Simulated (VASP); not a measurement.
# AlN in VASP: a series of runs

One slab, AlN, is run at these levels: PBE+D3(BJ); tasks: single point.

Everything below comes from runs of VASP 6.6.1. Logs are shortened: lines on timing, memory, paths and dates and some standing lists are left out, and cuts for length are marked.

### 1 The slab as given

The cell holds a slab with vacuum, 2 atoms: a = 3.227 Å, b = 3.227 Å, c = 28.000 Å, α = 90.00°, β = 90.00°, γ = 120.00°.

The cell was built by a generator and needn't be a form met in nature.

### 2 Single point, PBE+D3(BJ)

File INCAR:

```
PREC = Accurate ; ENCUT = 520
EDIFF = 1E-6 ; ISMEAR = 0
SIGMA = 0.02 ; LREAL = False
LASPH = True ; NELM = 80
ALGO = Fast ; ISIF = 2
LWAVE = False ; LCHARG = False
LDIPOL = True ; IDIPOL = 3
DIPOL = 0.5 0.5 0.500 ; GGA = PE
IVDW = 12 ; NBANDS = 11
```

File KPOINTS:

```
regular mesh
0
Gamma
  9 9 1
```

File POSCAR:

```
AlN
1.0
    3.2270000000      0.0000000000      0.0000000000
   -1.6135000000      2.7946639780      0.0000000000
    0.0000000000      0.0000000000     28.0000000000
Al N
1 1
Direct
    0.3333333333      0.6666666667      0.5000000000
    0.6666666667      0.3333333333      0.5000000000
```

Potentials or basis: VASP PAW PBE potentials, release 64 (Al, N).

Command:

```
> cat potpaw_PBE.64/Al/POTCAR potpaw_PBE.64/N/POTCAR > POTCAR
> mpirun -np 1 vasp_std > vasp.out
```

OUTCAR:

```text
PREC = Accurate
   ENCUT = 520
   EDIFF = 1E-6
   ISMEAR = 0
   LREAL = False
   LASPH = True
   NELM = 80
   ISIF = 2
   GGA = PE
   IVDW = 12
 IVDW          = 12

 ion  position               nearest neighbor table
   1  0.333  0.667  0.500-   2 1.86   2 1.86   2 1.86
   2  0.667  0.333  0.500-   1 1.86   1 1.86   1 1.86

  LATTYP: Found a hexagonal cell.
 ALAT       =     3.2270000000
 C/A-ratio  =     8.6767895879

  Lattice vectors:

 A1 = (   3.2270000000,   0.0000000000,   0.0000000000)
 A2 = (  -1.6135000000,   2.7946639780,   0.0000000000)
 A3 = (   0.0000000000,   0.0000000000,  28.0000000000)

Analysis of symmetry for initial positions (statically):
=====================================================================
 Subroutine PRICEL returns:
 Original cell was already a primitive cell.

 Routine SETGRP: Setting up the symmetry group for a
 hexagonal supercell.

 Subroutine GETGRP returns: Found 12 space group operations
 (whereof 12 operations were pure point group operations)
 out of a pool of 24 trial point group operations.

The static configuration has the point symmetry D_3h.

Analysis of symmetry for dynamics (positions and initial velocities):
=====================================================================
 Subroutine PRICEL returns:
 Original cell was already a primitive cell.

 Routine SETGRP: Setting up the symmetry group for a
 hexagonal supercell.

 Subroutine GETGRP returns: Found 12 space group operations
 (whereof 12 operations were pure point group operations)
 out of a pool of 24 trial point group operations.

The dynamic configuration has the point symmetry D_3h.

 Subroutine INISYM returns: Found 12 space group operations
 (whereof 12 operations are pure point group operations),
 and found     1 'primitive' translations

----------------------------------------------------------------------------------------

                                     Primitive cell

  volume of cell :     252.5147

  direct lattice vectors                    reciprocal lattice vectors
     3.227000000  0.000000000  0.000000000     0.309885342  0.178912386  0.000000000
    -1.613500000  2.794663978  0.000000000     0.000000000  0.357824772  0.000000000
     0.000000000  0.000000000 28.000000000     0.000000000  0.000000000  0.035714286

  length of vectors
     3.227000000  3.227000000 28.000000000     0.357824772  0.357824772  0.035714286

  position of ions in fractional coordinates (direct lattice)
     0.333333333  0.666666667  0.500000000
     0.666666667  0.333333333  0.500000000

  ion indices of the primitive-cell ions
   primitive index   ion index
                 1           1
                 2           2

----------------------------------------------------------------------------------------

 KPOINTS: regular mesh

Automatic generation of k-mesh.
 Grid dimensions read from file:
 generate k-points for:    9    9    1

 Generating k-lattice:

  Cartesian coordinates                     Fractional coordinates (reciprocal lattice)
     0.034431705  0.019879154  0.000000000     0.111111111  0.000000000  0.000000000
     0.000000000  0.039758308  0.000000000     0.000000000  0.111111111  0.000000000
     0.000000000  0.000000000  0.035714286     0.000000000  0.000000000  1.000000000

  Length of vectors
     0.039758308  0.039758308  0.035714286

  Shift w.r.t. Gamma in fractional coordinates (k-lattice)
     0.000000000  0.000000000  0.000000000

 Subroutine IBZKPT returns following result:
 ===========================================

 Found     12 irreducible k-points:

 Following reciprocal coordinates:
            Coordinates               Weight
  0.000000  0.000000  0.000000      1.000000
  0.111111 -0.000000  0.000000      6.000000
  0.222222 -0.000000  0.000000      6.000000
  0.333333 -0.000000  0.000000      6.000000
  0.444444 -0.000000  0.000000      6.000000
  0.111111  0.111111  0.000000      6.000000
  0.222222  0.111111  0.000000     12.000000
  0.333333  0.111111  0.000000     12.000000
  0.444444  0.111111  0.000000      6.000000
  0.222222  0.222222  0.000000      6.000000
  0.333333  0.222222  0.000000     12.000000
  0.333333  0.333333  0.000000      2.000000
   k-points           NKPTS =     12   k-points in BZ     NKDIM =     12   number of bands    NBANDS=     11
   number of dos      NEDOS =    301   number of ions     NIONS =      2
   total plane-waves  NPLWV = 120960
   dimension x,y,z NGX =    24 NGY =   24 NGZ =  210
   dimension x,y,z NGXF=    48 NGYF=   48 NGZF=  420
   ions per type =               1   1
   NGX,Y,Z   is equivalent  to a cutoff of  12.36, 12.36, 12.47 a.u.
   NGXF,Y,Z  is equivalent  to a cutoff of  24.73, 24.73, 24.94 a.u.
 SYSTEM =  unknown system
   PREC   = accura    normal or accurate (medium, high low for compatibility)
   ISTART =      0    job   : 0-new  1-cont  2-samecut
   ICHARG =      2    charge: 1-file 2-atom 10-const
   ISPIN  =      1    spin polarized calculation?
   LNONCOLLINEAR =      F non collinear calculations
   LSORBIT =      F    spin-orbit coupling
   LASPH  =      T    aspherical Exc in radial PAW
   ENCUT  =  520.0 eV  38.22 Ry    6.18 a.u.   6.00  6.00 52.06*2*pi/ulx,y,z
   NELM   =     80;   NELMIN=  2; NELMDL= -5     # of ELM steps
   EDIFF  = 0.1E-05   stopping-criterion for ELM
   LREAL  =      F    real-space projection
   EDIFFG = 0.1E-04   stopping-criterion for IOM
   NSW    =      0    number of steps for IOM
   IBRION =     -1    ionic relax: 0-MD 1-quasi-New 2-CG
   NFREE  =      0    steps in history (QN), initial steepest desc. (CG)
   ISIF   =      2    stress and relaxation
   ISYM   =      2    0-nonsym 1-usesym 2-fastsym
   POTIM  = 0.5000    time-step for ionic-motion
   TEBEG  =    0.0;   TEEND  =   0.0 temperature during run
   PSTRESS=    0.0 pullay stress
   NELECT =       8.0000    total number of electrons
   NUPDOWN=      -1.0000    fix difference up-down
   EMIN   =  10.00;   EMAX   =-10.00  energy-range for DOS
   EFERMI =   0.00;   METHOD = LEGACY
   ISMEAR =     0;   SIGMA  =   0.02  broadening in eV -4-tet -1-fermi 0-gaus
   EFERMI_NEDOS =   21; number of points for ismear=-14 and -15
   IALGO  =     68    algorithm
   IMIX   =      4    mixing-type and parameters
     AMIX     =   0.40;   BMIX     =  1.00
     AMIX_MAG =   1.60;   BMIX_MAG =  1.00
  volume/ion in A,a.u.               =     126.26       852.03
  Fermi-wavevector in a.u.,A,eV,Ry     =   0.518015  0.978907  3.650986  0.268340
  Thomas-Fermi vector in A             =   1.534706
   LORBIT       =      0    0 simple, 1 ext, 2 COOP (PROOUT), +10 PAW based schemes
   GGA     = PE    functional components
   LHFCALC =     F    Hartree Fock is set to
   AEXX    =    0.0000 exact exchange contribution
   IVDW    =    12    specifies the selected vdW correction
   LEPSILON=     F    determine dielectric tensor
   LRPA    =     F    only Hartree local field effects (RPA)
 non-spin polarized calculation
 RMM-DIIS sequential band-by-band and
 Gauss-broadening in eV      SIGMA  =   0.02
  energy-cutoff  :      520.00
  volume of cell :      252.51
 maximum number of plane-waves:      6864
   NGX = 13   NGY = 13   NGZ =105

 dipolmoment           0.000000      0.000000      0.000000 electrons x Angstroem

 number of electron       8.0000002 magnetization

 dipolmoment           0.000000      0.000000     -0.000000 electrons x Angstroem

 Free energy of the ion-electron system (eV)
  ---------------------------------------------------
  ext. energy  EPLUGINS =         0.00000000
  ---------------------------------------------------
  free energy    TOTEN  =       -13.76472775 eV

  energy without entropy =      -13.76472775  energy(sigma->0) =      -13.76472775

 E-fermi :  -4.1958     XC(G=0):  -1.4845

 val. band max:       -4.3286746875   @ k =   0.3333   0.3333   0.0000
 cond. band min:      -1.7501183296   @ k =   0.0000   0.0000   0.0000
 fundamental gap:      2.5785563579
 Fermi energy:        -4.1957790365

 k-point     1 :       0.0000    0.0000    0.0000
  band No.  band energies     occupation
      1     -17.7752      2.00000
      2      -6.4095      2.00000
      3      -5.1444      2.00000
      4      -5.1444      2.00000
      5      -1.7501      0.00000
      6       0.4812      0.00000
      7       0.9151      0.00000
      8       1.2058      0.00000
      9       1.3133      0.00000
     10       2.0418      0.00000
     11       2.1972      0.00000

 k-point     2 :       0.1111   -0.0000    0.0000
  band No.  band energies     occupation
      1     -17.6588      2.00000
      2      -6.2534      2.00000
      3      -5.7883      2.00000
      4      -5.2403      2.00000
      5      -1.2724      0.00000
      6       0.6549      0.00000
      7       1.1674      0.00000
      8       1.4765      0.00000
      9       1.5318      0.00000
     10       2.3140      0.00000
     11       2.3794      0.00000

 k-point     3 :       0.2222   -0.0000    0.0000
  band No.  band energies     occupation
      1     -17.3408      2.00000
      2      -7.0446      2.00000
      3      -5.8129      2.00000
      4      -5.4683      2.00000
      5      -0.3495      0.00000
      6       1.0569      0.00000
      7       1.8914      0.00000
      8       2.1665      0.00000
      9       2.2180      0.00000
     10       2.8752      0.00000
     11       4.6161      0.00000
[... 99 lines left out ...]
 k-point    11 :       0.3333    0.2222    0.0000
  band No.  band energies     occupation
      1     -16.4866      2.00000
      2      -8.5685      2.00000
      3      -7.1028      2.00000
      4      -4.4750      2.00000
      5       1.1000      0.00000
      6       2.5268      0.00000
      7       3.8940      0.00000
      8       4.3080      0.00000
      9       5.3994      0.00000
     10       5.5021      0.00000
     11       5.6571      0.00000

 k-point    12 :       0.3333    0.3333    0.0000
  band No.  band energies     occupation
      1     -16.4014      2.00000
      2      -8.2305      2.00000
      3      -7.8063      2.00000
      4      -4.3287      2.00000
      5       1.2533      0.00000
      6       3.1358      0.00000
      7       3.7424      0.00000
      8       4.3240      0.00000
      9       5.8315      0.00000
     10       6.7012      0.00000
     11       7.1660      0.00000

------------------------ aborting loop because EDIFF is reached ----------------------------------------

 vacuum level on the upper side and lower side of the slab       (xc-potential included)        -0.010        -0.010

 Edisp (eV)   -0.17231

 E8    (eV) :    -0.0710

  FORCE on cell =-STRESS in cart. coord.  units (eV):
  Direction    XX          YY          ZZ          XY          YZ          ZX
  --------------------------------------------------------------------------------------
  -------------------------------------------------------------------------------------
  Total      -3.37863    -3.37863    -0.01120     0.00000     0.00000     0.00000
  in kB     -21.43704   -21.43704    -0.07109     0.00000     0.00000     0.00000
  external pressure =      -14.32 kB  Pullay stress =        0.00 kB

 VOLUME and BASIS-vectors are now :
 -----------------------------------------------------------------------------
  energy-cutoff  :      520.00
  volume of cell :      252.51
      direct lattice vectors                 reciprocal lattice vectors
     3.227000000  0.000000000  0.000000000     0.309885342  0.178912386  0.000000000
    -1.613500000  2.794663978  0.000000000     0.000000000  0.357824772  0.000000000
     0.000000000  0.000000000 28.000000000     0.000000000  0.000000000  0.035714286

 POSITION                                       TOTAL-FORCE (eV/Angst)
 -----------------------------------------------------------------------------------
     -0.00000      1.86311     14.00000        -0.000000      0.000000      0.000000
      1.61350      0.93155     14.00000         0.000000      0.000000      0.000000
 -----------------------------------------------------------------------------------
    total drift:                               -0.000001      0.000001      0.000000

  FREE ENERGIE OF THE ION-ELECTRON SYSTEM (eV)
  ---------------------------------------------------
  free  energy   TOTEN  =       -13.9370400645 eV

  energy  without entropy=      -13.9370400645  energy(sigma->0) =      -13.93704006

 vacuum level on the upper side and lower side of the slab         0.957         0.957
```

It took 65 s on 1 thread of Intel Xeon Platinum 8259CL at 2.50GHz (Skylake/Cascade Lake), shared host; peak memory 0.34 GiB.

What came out:

| Property | Result |
| --- | --- |
| Free energy | -13.9370 eV |
| Band gap on the k mesh | 2.58 eV, indirect (least direct gap 3.39 eV) |
| Dispersion energy per atom | -0.086 eV |

Levels at points of the mesh, in eV from the valence-band top:
| k point | band 1 | band 2 | band 3 | band 4 | band 5 | band 6 | band 7 | band 8 |
| --- | --- | --- | --- | --- | --- | --- | --- | --- |
| (0.00, 0.00, 0.00) | -13.45 | -2.08 | -0.82 | -0.82 | 2.58 | 4.81 | 5.24 | 5.53 |

### 3 Single point, PBE+D3(BJ)

This run uses another cell than the first one, of 118.55 Å³/atom, 0.939 times its volume.

File INCAR:

```
SYSTEM = AlN
PREC     = Accurate       ! precision mode
ENCUT    = 520            ! plane-wave cutoff, eV
EDIFF    = 1E-7           ! SCF threshold, eV
ISMEAR   = 0              ! smearing method
SIGMA    = 0.02           ! smearing width, eV
LREAL    = .FALSE.        ! projectors in reciprocal space
LASPH    = .TRUE.         ! aspherical terms in the spheres
NELM     = 80             ! most SCF steps
ALGO     = Fast           ! electronic algorithm
ISIF     = 2              ! what is computed and relaxed
LWAVE    = .FALSE.        ! write WAVECAR
LCHARG   = .TRUE.         ! write CHGCAR
LDIPOL   = .TRUE.       
IDIPOL   = 3            
DIPOL    = 0.5 0.5 0.500
GGA      = PE             ! functional
IVDW     = 12             ! dispersion correction
LELF     = .TRUE.         ! ELF
LVHAR    = .TRUE.       
LVACPOTAV= .TRUE.       
NBANDS   = 11             ! bands
```

File KPOINTS:

```
Automatic mesh
0
G
  9 9 1
  0 0 0
```

File POSCAR:

```
AlN
1.0
    3.1270000000      0.0000000000      0.0000000000
   -1.5635000000      2.7080614376      0.0000000000
    0.0000000000      0.0000000000     28.0000000000
Al N
1 1
Direct
    0.3333333333      0.6666666667      0.5025535714
    0.6666666667      0.3333333333      0.4974464286
```

Potentials or basis: VASP PAW PBE potentials, release 64 (Al, N).

Command:

```
> cat potpaw_PBE.64/Al/POTCAR potpaw_PBE.64/N/POTCAR > POTCAR
> mpirun -np 1 vasp_std > vasp.out
```

Run time: 67 s. Hardware: 1 thread of Intel Xeon Platinum 8259CL at 2.50GHz (Skylake/Cascade Lake), shared host; peak memory 0.34 GiB.

The run converged. Its results:

| Item | Value |
| --- | --- |
| Free energy | -13.9930 eV |
| Largest force | 0.838 eV/Å |
| Band gap on the k mesh | 2.73 eV, indirect (least direct gap 3.39 eV) |
| Dispersion energy per atom | -0.092 eV |
| Ionisation potential of the upper face | 4.83 eV |

Forces in eV/Å, atoms in the order of the input:
```
Al   0.000  0.000 -0.838
N    0.000  0.000  0.838
```

Levels at points of the mesh, in eV from the valence-band top:
```
           k point  band 1  band 2  band 3  band 4  band 5  band 6  band 7  band 8  band 9
(0.00, 0.00, 0.00)  -13.67   -2.29   -0.67   -0.67    2.73    4.76    5.14    5.64    5.92
```
